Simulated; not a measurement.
# Calculated with an electronic-structure code: Mn2SnPdN, single run

The input file (plane waves):

```yaml
crystal:
  lattice:
    - [3.954747, -0.003332, -0.003406]
    - [-0.003332, 3.865383, -0.002354]
    - [-0.003406, -0.002354, 3.950265]
  atoms:
    - { symbol: Sn, position: [0.987724, 0.067948, 0.998636] }
    - { symbol: Pd, position: [0.013377, 0.460417, 0.50121] }
    - { symbol: Mn, position: [0.496611, 0.996508, 0.477256], spin: 2.2 }
    - { symbol: Mn, position: [0.507859, 0.508544, 0.024436], spin: -1.9 }
    - { symbol: "N", position: [0.538006, 0.509222, 0.492675] }
kpoints:
  mp_grid: { grid: [6, 6, 6], shift: [0.0, 0.5, 0.5] }
magnetization:
  spin_polarized: true
scf:
  occupations: { method: fermi_dirac }
hamiltonian:
  pseudopotentials: { kind: paw }
  xc: pbe
basis:
  ecutwfc: 420
output:
  forces: true
  stress: true
  eigenvalues: true
```

The command:

```bash
dft run input.yaml --threads 1 --pin off --max-ram 2560MiB --backend cpu --events-out ev --progress --plain --runs-dir out
```

Origin of the cell: a cell with a point defect, so it need not be a known compound.

The smearing width isn't typed, so it takes its default of 0.1 eV.

Output (shortened):

```
Pseudopotentials: kind: paw
Pseudopotential: Sn, paw, valence charge 14, recommended cutoff 420 eV (normal), Sn.paw
Pseudopotential: Pd, paw, valence charge 18, recommended cutoff 420 eV (normal), Pd.paw
Pseudopotential: Mn, paw, valence charge 15, recommended cutoff 420 eV (normal), Mn.paw
Pseudopotential: N, paw, valence charge 5, recommended cutoff 420 eV (normal), N.paw
Functional definition: PBE
  exchange = pbe_x(kappa = kappa, mu = beta*pi^2/3)
  correlation = pbe_c(beta = beta)
Crystal: 5 atoms, lattice volume = 60.386 Å³
Basis set: ecut = 420 eV, 1205 PW (Γ), exchange–correlation on 54×54×54 points (8 copies of the dense FFT grid, shifted against one another)
Bands: 43, of which v1, the nominal top of the filled ones, is band 34 counted from 1 (33 counted from 0)
Symmetry: 1 space group operations
[… 12 lines left out …]
Initial density: superposition of atomic densities (chi_scale 0.1, normalization cell, long waves kept (reshape's long-wave potential 0.02 eV rms))
Starting moments: Σ|m| = 4.1 μB on 2 of 5 sites
Functional: x = pbe(κ = 0.804, μ = 0.219515), c = pbe(β = 0.066725)
SCF iter   1: F=—  HF=-21179.182014 eV  Δρ=1.58e-1  dr2=1.03e2  dr2_m=2.13e-1  M=0.282 μB ∫|m|=3.343 μB  defer=45
SCF iter   2: F=—  HF=-21177.538306 eV  Δρ=4.15e-2  dr2=5.19e0  dr2_m=3.05e-1  M=0.058 μB ∫|m|=4.386 μB  defer=14
SCF iter   3: F=—  HF=-21177.752709 eV  Δρ=3.27e-2  dr2=2.60e0  dr2_m=2.73e-1  M=0.154 μB ∫|m|=4.662 μB  defer=140
SCF iter   4: F=—  HF=-21177.580572 eV  Δρ=2.58e-2  dr2=8.21e-1  dr2_m=5.46e-2  M=0.298 μB ∫|m|=4.884 μB  defer=156
SCF iter   5: F=—  HF=-21177.567261 eV  Δρ=7.72e-3  dr2=8.50e-2  dr2_m=3.42e-3  M=0.306 μB ∫|m|=5.063 μB  defer=206
SCF iter   6: F=—  HF=-21177.659414 eV  Δρ=5.87e-3  dr2=5.98e-2  dr2_m=6.99e-3  M=0.310 μB ∫|m|=5.184 μB  defer=206
SCF iter   7: F=—  HF=-21177.669525 eV  Δρ=4.82e-3  dr2=1.68e-2  dr2_m=4.63e-3  M=0.292 μB ∫|m|=5.295 μB  defer=206
SCF iter   8: F=—  HF=-21177.666770 eV  Δρ=2.11e-3  dr2=5.75e-3  dr2_m=3.91e-4  M=0.306 μB ∫|m|=5.281 μB  defer=182
SCF iter   9: F=—  HF=-21177.665995 eV  Δρ=1.13e-3  dr2=1.35e-3  dr2_m=3.63e-4  M=0.291 μB ∫|m|=5.281 μB  defer=182
SCF iter  10: F=—  HF=-21177.665782 eV  Δρ=3.06e-4  dr2=6.61e-5  dr2_m=2.12e-5  M=0.288 μB ∫|m|=5.286 μB  defer=182
SCF iter  11: F=—  HF=-21177.665665 eV  Δρ=9.04e-5  dr2=6.66e-6  dr2_m=8.43e-7  M=0.288 μB ∫|m|=5.286 μB  defer=182
SCF iter  12: F=—  HF=-21177.665664 eV  Δρ=3.04e-5  dr2=1.03e-6  dr2_m=1.03e-7  M=0.287 μB ∫|m|=5.287 μB  defer=182
SCF iter  13: F=—  HF=-21177.665664 eV  Δρ=1.60e-5  dr2=3.48e-7  dr2_m=3.00e-8  M=0.287 μB ∫|m|=5.287 μB  defer=182
SCF iter  14: F=—  HF=-21177.665664 eV  Δρ=8.85e-6  dr2=9.69e-8  dr2_m=1.14e-8  M=0.287 μB ∫|m|=5.287 μB  defer=182
SCF iter  15: F=—  HF=-21177.665664 eV  Δρ=6.14e-6  dr2=4.10e-8  dr2_m=3.69e-9  M=0.287 μB ∫|m|=5.287 μB  defer=182
SCF iter  16: F=-21177.665664 eV  HF=-21177.665664 eV  Δρ=2.19e-6  dr2=9.46e-9  dr2_m=1.10e-10  M=0.287 μB ∫|m|=5.287 μB
SCF 1 converged in 16 iterations: F = -21177.665664 eV  dr2 = 9.46e-9
SCF converged after 16 iterations
Magnetization: 0.2871 μB (33.6436 up, 33.3564 down)
Absolute magnetization: 5.2978 μB (∫|ρ↑−ρ↓|, with the PAW one-centre terms)
Spin contamination: 2.1764 ħ² per cell (⟨S²⟩ above its minimum at these occupations)
Per-site moments (μB) at R_I (Å): [(0.001437, 1.025471), (0.005018, 0.779617), (2.186017, 0.780438), (-1.918801, 0.764487), (-0.010287, 0.764487)]
Free energy (F): -21177.665664 eV
Harris-Foulkes:  -21177.665664 eV  (|F-HF|=9.28e-9)
Internal energy: -21177.557648 eV  (E = F + TS)
E sigma→0 (E₀):  -21177.611656 eV
Entropy (-TS):   -0.108016 eV (-21.603 meV/atom)
Fermi energy:    19.413980 eV
--- Per-component energies (eV) ---
  E_band       = -449.637233
  E_kinetic    = 1463.841225
  E_local      = -6184.604918  (includes V_loc(G=0)·N_el)
  E_nonlocal   = 721.481073
  E_hartree    = 2774.670283
  E_xc         = -844.571274
  E_vxc        = -683.685295  (∫ρ·V_xc dr)
  E_paw        = -10623.400117  (= ΣΔE_a)
  E_vpaw       = -1316.013138  (= ΣTr[D̂ρ^β])
  E_aug_tail   = 0.000255  (compensation charges beyond the density's cutoff)
  E_ewald      = -8484.974175
  E_smearing   = -0.108016  (= −TS)
  Σ components = -21177.665664   (vs F -21177.665664, Δ=0.00e0)
--- Forces (eV/Å), atoms counted from 1 ---
  atom   1  Sn     0.640195    -3.610298    -0.231461
  atom   2  Pd     1.981880     2.171504     0.436688
  atom   3  Mn     0.233663     0.182679     0.605383
  atom   4  Mn    -0.254957     1.076712    -1.636411
  atom   5  N     -2.600775     0.179399     0.825801
  max |Σ_I F_I| component: 5.59e-6 eV/Å
--- Stress (GPa, compression-positive) ---
       43.450139      -2.713685      -0.147538
       -2.713685      24.881416       0.451278
       -0.147538       0.451278      27.759519
  P = ⅓ Tr σ = 32.0304 GPa (320.304 kbar)
```

Caveats: one start, so the magnetic state may not be the lowest; the given cell is far from equilibrium, with atoms too close or a volume far off.

It ran for 74 s of wall time on 1 CPU thread(s) of a shared host, from the program's own first density.
